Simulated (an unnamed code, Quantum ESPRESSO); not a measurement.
## KF (Carobbiite): Raman and infrared activity

Wanted: vibrational spectra of KF (Carobbiite) from linear and non-linear response.

Calculated with Quantum ESPRESSO 8.0 development, patched; DFT LDA, scalar-relativistic, plane waves, PseudoDojo norm-conserving pseudopotentials.

## (1) Starting point

The structure is cubic, space group Fm-3m (No. 225). Conventional cell: a = 5.344 Å, b = 5.344 Å, c = 5.344 Å, α = 90.00°, β = 90.00°, γ = 90.00°. Nearest to K lie 6 F at 2.67 Å. F has 6 K at 2.67 Å nearest. Farther neighbours and most contacts between anions are not listed.

## (2) A probe with smearing

A cheap run with smearing and empty bands tells whether the crystal has a gap, which decides between fixed occupations and smearing later on.

Contents of probe.in:

```
&control
   calculation = 'scf'
   prefix = 'x'
   outdir = './tmp'
   pseudo_dir = './pseudo'
   tprnfor = .true.
   tstress = .true.
   verbosity = 'high'
/
&system
   ibrav = 2
   celldm(1) = 10.09812949
   nat = 2
   ntyp = 2
   ecutwfc = 84.0
   occupations = 'smearing'
   smearing = 'gaussian'
   degauss = 0.01
/
&electrons
   conv_thr = 1.0d-07
   mixing_beta = 0.7
   electron_maxstep = 100
/
ATOMIC_SPECIES
 K      39.0983  K.upf
 F      18.9984  F.upf
ATOMIC_POSITIONS crystal
 K      0.000000000   0.000000000   0.000000000
 F      0.500000000   0.500000000   0.500000000
K_POINTS automatic
 6 6 6 0 0 0
```

Command:

```sh
> OMP_NUM_THREADS=1 mpirun -n 2 pw.x -nk 2 -in probe.in > probe.out
```

Log:

```text
[banners, grids, parts of the stress and lines that vanish by symmetry left out]
Program PWSCF v.8.0dev
     bravais-lattice index     =            2
     lattice parameter (alat)  =      10.0981  a.u.
[...]
kinetic-energy cutoff     =      84.0000  Ry
     charge density cutoff     =     336.0000  Ry
     scf convergence threshold =      1.0E-07
[...]
Exchange-correlation= SLA-PW-NOGX-NOGC
                           (   1   4   0   0   0   0   0)
[...]
48 Sym. Ops., with inversion, found
[...]
(     0          1          0      )
                  (     0          0          1      )
[...]
(  0.0000000  1.0000000  0.0000000 )
                  (  0.0000000  0.0000000  1.0000000 )
[...]
(     1          0         -1      )
                  (     0          0         -1      )
[...]
(  0.0000000 -1.0000000  0.0000000 )
[...]
(     0          1         -1      )
                  (     0          1          0      )
[...]
( -1.0000000  0.0000000  0.0000000 )
                  (  0.0000000  1.0000000  0.0000000 )
[...]
number of k points=    16  Gaussian smearing, width (Ry)=  0.0100
[...]
End of self-consistent calculation
[...]
the Fermi energy is     5.4869 ev
!    total energy              =    -109.22948923 Ry
[...]
convergence has been achieved in   7 iterations
[...]
atom    1 type  1   force =     0.00000000    0.00000000    0.00000000
     atom    2 type  2   force =     0.00000000    0.00000000    0.00000000
[...]
Total force =     0.000000     Total SCF correction =     0.000000
[...]
total   stress  (Ry/bohr**3)                   (kbar)     P=      -35.86
[...]
XML data file, charge density, pseudopotentials, collected wavefunctions

   JOB DONE.
```

Elapsed: 5 s, on 2 MPI ranks of Intel Xeon Platinum 8375C at 2.90GHz (Ice Lake), shared host; 9.6 s of CPU time.

Numbers from this step:

- volume per atom: 19.07 Å³
- pressure: -3.586 GPa
- gap on the k-mesh: 5.820 eV

A gap of 5.8 eV opens on this mesh, so the crystal is taken as an insulator; the start stands at -3.6 GPa.

## (3) Relaxing the cell and atoms

The relaxation runs at a cutoff a fifth above that of the response, since stress converges more slowly with the basis than frequencies do. Forces and stress are brought to rest with tight thresholds.

Contents of relax.in:

```
&control
   calculation = 'vc-relax'
   prefix = 'x'
   outdir = './tmp'
   pseudo_dir = './pseudo'
   tprnfor = .true.
   tstress = .true.
   forc_conv_thr = 2.0d-05
   etot_conv_thr = 1.0d-07
   nstep = 40
/
&system
   ibrav = 2
   celldm(1) = 10.09812949
   nat = 2
   ntyp = 2
   ecutwfc = 101
   occupations = 'fixed'
   nbnd = 10
/
&electrons
   conv_thr = 1.0d-11
   mixing_beta = 0.7
   electron_maxstep = 100
/
&ions
/
&cell
   press_conv_thr = 0.2
/
ATOMIC_SPECIES
 K      39.0983  K.upf
 F      18.9984  F.upf
ATOMIC_POSITIONS crystal
 K      0.000000000   0.000000000   0.000000000
 F      0.500000000   0.500000000   0.500000000
K_POINTS automatic
 6 6 6 0 0 0
```

Command:

```sh
> OMP_NUM_THREADS=1 mpirun -n 2 pw.x -nk 2 -in relax.in > relax.out
```

Log:

```text
[banners, grids, parts of the stress and lines that vanish by symmetry left out]
[banner, memory and clock lines left out]
Program PWSCF v.8.0dev

[...]
kinetic-energy cutoff     =     101.0000  Ry
     charge density cutoff     =     404.0000  Ry
     scf convergence threshold =      1.0E-11
[...]
energy convergence thresh.=      1.0E-07
     force convergence thresh. =      2.0E-05
     press convergence thresh. =      2.0E-01
     Exchange-correlation= SLA-PW-NOGX-NOGC
                           (   1   4   0   0   0   0   0)
[...]
48 Sym. Ops., with inversion, found
[...]
number of k points=    16
[...]
End of self-consistent calculation
[...]
highest occupied, lowest unoccupied level (ev):     1.0873    6.9077
!    total energy              =    -109.22951605 Ry
[...]
convergence has been achieved in  11 iterations
[...]
atom    1 type  1   force =     0.00000000    0.00000000    0.00000000
     atom    2 type  2   force =     0.00000000    0.00000000    0.00000000
     Total force =     0.000000     Total SCF correction =     0.000000
[...]
total   stress  (Ry/bohr**3)                   (kbar)     P=      -35.73
[...]
number of bfgs steps    =   0
[...]
CELL_PARAMETERS (alat= 10.09812949)
[...]
ATOMIC_POSITIONS (crystal)
K                0.0000000000        0.0000000000        0.0000000000
F                0.5000000000        0.5000000000        0.5000000000
[...]
New effective cutoffs (rho, wfc):  408.74  102.20
[...]
End of self-consistent calculation
[...]
highest occupied, lowest unoccupied level (ev):     1.2162    7.1303
!    total energy              =    -109.23057374 Ry
[...]
convergence has been achieved in   7 iterations
[...]
atom    1 type  1   force =     0.00000000    0.00000000   -0.00000000
     atom    2 type  2   force =     0.00000000    0.00000000    0.00000000
     Total force =     0.000000     Total SCF correction =     0.000000
[...]
total   stress  (Ry/bohr**3)                   (kbar)     P=      -30.95
[...]
number of bfgs steps    =   1
[...]
WARNING: bfgs curvature condition failed, Theta= 0.935
[...]
CELL_PARAMETERS (alat= 10.09812949)
[...]
ATOMIC_POSITIONS (crystal)
K               -0.0000000000       -0.0000000000        0.0000000000
F                0.5000000000        0.5000000000        0.5000000000
[...]
New effective cutoffs (rho, wfc):  416.34  104.10
[...]
End of self-consistent calculation
[...]
highest occupied, lowest unoccupied level (ev):     1.4174    7.4773
!    total energy              =    -109.23183532 Ry
[...]
convergence has been achieved in   8 iterations
[...]
atom    1 type  1   force =     0.00000000    0.00000000    0.00000000
     atom    2 type  2   force =     0.00000000    0.00000000    0.00000000
     Total force =     0.000000     Total SCF correction =     0.000000
[...]
total   stress  (Ry/bohr**3)                   (kbar)     P=      -22.72
[...]
number of bfgs steps    =   2
[...]
CELL_PARAMETERS (alat= 10.09812949)
[...]
ATOMIC_POSITIONS (crystal)
[...]
New effective cutoffs (rho, wfc):  428.13  107.05
[...]
End of self-consistent calculation
[...]
Total force =     0.000000     Total SCF correction =     0.000000
[...]
total   stress  (Ry/bohr**3)                   (kbar)     P=       -7.63
[...]
number of bfgs steps    =   3
[...]
CELL_PARAMETERS (alat= 10.09812949)
[...]
ATOMIC_POSITIONS (crystal)
[...]
New effective cutoffs (rho, wfc):  434.04  108.52
[...]
End of self-consistent calculation
[...]
highest occupied, lowest unoccupied level (ev):     1.9018    8.3114
!    total energy              =    -109.23300926 Ry
[...]
convergence has been achieved in   9 iterations
[...]
atom    1 type  1   force =    -0.00000000   -0.00000000    0.00000000
     atom    2 type  2   force =     0.00000000    0.00000000    0.00000000
     Total force =     0.000000     Total SCF correction =     0.000000
[...]
total   stress  (Ry/bohr**3)                   (kbar)     P=        1.05
[...]
number of bfgs steps    =   4
[...]
CELL_PARAMETERS (alat= 10.09812949)
[...]
ATOMIC_POSITIONS (crystal)
[...]
New effective cutoffs (rho, wfc):  433.33  108.34
[...]
End of self-consistent calculation
[...]
highest occupied, lowest unoccupied level (ev):     1.8820    8.2773
!    total energy              =    -109.23301120 Ry
[...]
convergence has been achieved in   8 iterations
[...]
atom    1 type  1   force =     0.00000000    0.00000000    0.00000000
     atom    2 type  2   force =     0.00000000    0.00000000    0.00000000
     Total force =     0.000000     Total SCF correction =     0.000000
[...]
total   stress  (Ry/bohr**3)                   (kbar)     P=       -0.04
[...]
number of bfgs steps    =   5
[...]
small trust_radius: resetting bfgs history
[...]
CELL_PARAMETERS (alat= 10.09812949)
[...]
ATOMIC_POSITIONS (crystal)
[...]
New effective cutoffs (rho, wfc):  433.34  108.35
[...]
End of self-consistent calculation
[...]
highest occupied, lowest unoccupied level (ev):     1.8821    8.2776
!    total energy              =    -109.23301120 Ry
[...]
convergence has been achieved in   3 iterations
[...]
atom    1 type  1   force =     0.00000000    0.00000000    0.00000000
     atom    2 type  2   force =    -0.00000000   -0.00000000   -0.00000000
     Total force =     0.000000     Total SCF correction =     0.000000
[...]
total   stress  (Ry/bohr**3)                   (kbar)     P=       -0.03
[...]
bfgs converged in   7 scf cycles and   6 bfgs steps
[...]
End of BFGS Geometry Optimization
     Final enthalpy           =    -109.2330112035 Ry
     File ./tmp/x.bfgs deleted, as requested
[...]
CELL_PARAMETERS (alat= 10.09812949)
[...]
ATOMIC_POSITIONS (crystal)
K                0.0000000000        0.0000000000       -0.0000000000
F                0.5000000000        0.5000000000        0.5000000000
[...]
Final scf calculation at the relaxed structure.
[...]
kinetic-energy cutoff     =     101.0000  Ry
     charge density cutoff     =     404.0000  Ry
     scf convergence threshold =      1.0E-13
[...]
press convergence thresh. =      2.0E-01
     Exchange-correlation= SLA-PW-NOGX-NOGC
                           (   1   4   0   0   0   0   0)
[...]
48 Sym. Ops., with inversion, found
[...]
number of k points=    16
[...]
End of self-consistent calculation
[...]
highest occupied, lowest unoccupied level (ev):     1.8821    8.2776
!    total energy              =    -109.23300590 Ry
[...]
convergence has been achieved in  12 iterations
[...]
atom    1 type  1   force =     0.00000000    0.00000000    0.00000000
     atom    2 type  2   force =     0.00000000    0.00000000    0.00000000
     Total force =     0.000000     Total SCF correction =     0.000000
[...]
total   stress  (Ry/bohr**3)                   (kbar)     P=       -0.08
[...]
XML data file, charge density, pseudopotentials, collected wavefunctions
```

Wall time 34 s (2 MPI ranks).

The steps of the relaxation:

```csv
step,energy less that of the first step (eV),largest force (eV/Å),pressure (GPa),volume (Å³)
1,0.0000,0.0000,-3.57,38.15
2,-0.0144,0.0000,-3.09,37.46
3,-0.0316,0.0000,-2.27,36.44
4,-0.0460,0.0000,-0.76,34.94
5,-0.0475,0.0000,0.11,34.23
6,-0.0476,0.0000,0.00,34.31
7,-0.0476,0.0000,0.00,34.31
8,-0.0475,0.0000,-0.01,34.31
```

```csv
"conventional cell, symmetrised",before,after,change
a (Å),5.344,5.158,-3.5 %
b (Å),5.344,5.158,-3.5 %
c (Å),5.344,5.158,-3.5 %
volume (Å³/atom),19.07,17.16,-10.0 %
```

The relaxed structure:

```cif
data_structure
_symmetry_space_group_name_H-M 'P 1'
_symmetry_Int_Tables_number 1
_cell_length_a 3.6475
_cell_length_b 3.6475
_cell_length_c 3.6475
_cell_angle_alpha 60.000
_cell_angle_beta 60.000
_cell_angle_gamma 60.000
_cell_volume 34.31
loop_
_atom_site_label
_atom_site_type_symbol
_atom_site_fract_x
_atom_site_fract_y
_atom_site_fract_z
_atom_site_occupancy
K1 K 0.00000 0.00000 0.00000 1
F2 F 0.50000 0.50000 0.50000 1
```

The last row of the table of steps is pw.x's closing run on a basis chosen anew for the final cell, so its energy can jump.

This step gave:

- volume per atom: 17.16 Å³
- pressure: -0.008 GPa
- gap on the k-mesh: 6.395 eV

The volume changes by -10.0 % from the cell with which this run began.

## (4) Ground state

Perturbation theory inherits every error of the wavefunctions, so the threshold is set near the limit of the arithmetic. With a gap, occupations are fixed, which also allows the response to an electric field.

Contents of scf.in:

```
&control
   calculation = 'scf'
   prefix = 'x'
   outdir = './tmp'
   pseudo_dir = './pseudo'
   tprnfor = .true.
   tstress = .true.
/
&system
   ibrav = 2
   celldm(1) = 9.7478548
   nat = 2
   ntyp = 2
   ecutwfc = 84.0
   occupations = 'fixed'
   nbnd = 10
/
&electrons
   conv_thr = 1.0d-12
   mixing_beta = 0.7
   electron_maxstep = 100
/
ATOMIC_SPECIES
 K      39.0983  K.upf
 F      18.9984  F.upf
ATOMIC_POSITIONS crystal
 K      0.000000000   0.000000000   0.000000000
 F      0.500000000   0.500000000   0.500000000
K_POINTS automatic
 8 8 8 0 0 0
```

Command:

```sh
> OMP_NUM_THREADS=1 mpirun -n 2 pw.x -nk 2 -in scf.in > scf.out
```

Log:

```text
[banners, grids, parts of the stress and lines that vanish by symmetry left out]
[banner, memory and clock lines left out]
Program PWSCF v.8.0dev

[...]
kinetic-energy cutoff     =      84.0000  Ry
     charge density cutoff     =     336.0000  Ry
     scf convergence threshold =      1.0E-12
[...]
Exchange-correlation= SLA-PW-NOGX-NOGC
                           (   1   4   0   0   0   0   0)
[...]
48 Sym. Ops., with inversion, found
[...]
number of k points=    29
[...]
End of self-consistent calculation
[...]
highest occupied, lowest unoccupied level (ev):     1.8821    8.2776
!    total energy              =    -109.23297925 Ry
[...]
convergence has been achieved in  12 iterations
[...]
atom    1 type  1   force =     0.00000000    0.00000000    0.00000000
     atom    2 type  2   force =     0.00000000    0.00000000    0.00000000
     Total force =     0.000000     Total SCF correction =     0.000000
[...]
total   stress  (Ry/bohr**3)                   (kbar)     P=       -0.11
[...]
XML data file, charge density, pseudopotentials, collected wavefunctions
```

It took 10 s on 2 MPI ranks; 20 s of CPU time.

Numbers from this step:

| Property | Result |
| --- | --- |
| pressure | -0.01100 GPa |

The cell stands at -0.011 GPa, close enough for phonons.

[end of part 1 of 3]

[Host names and launcher messages were left out of these logs when they were recorded.]

[Logs are printed without paths, hosts, clocks, repeated set-up lines and the standing remarks that a program may print on its own settings, such as how far it seeks lower states.]

[Hosts, paths, dates, database ids (printed as entryN), source tags and the programs' standing remarks are cut or masked in the printed files.]
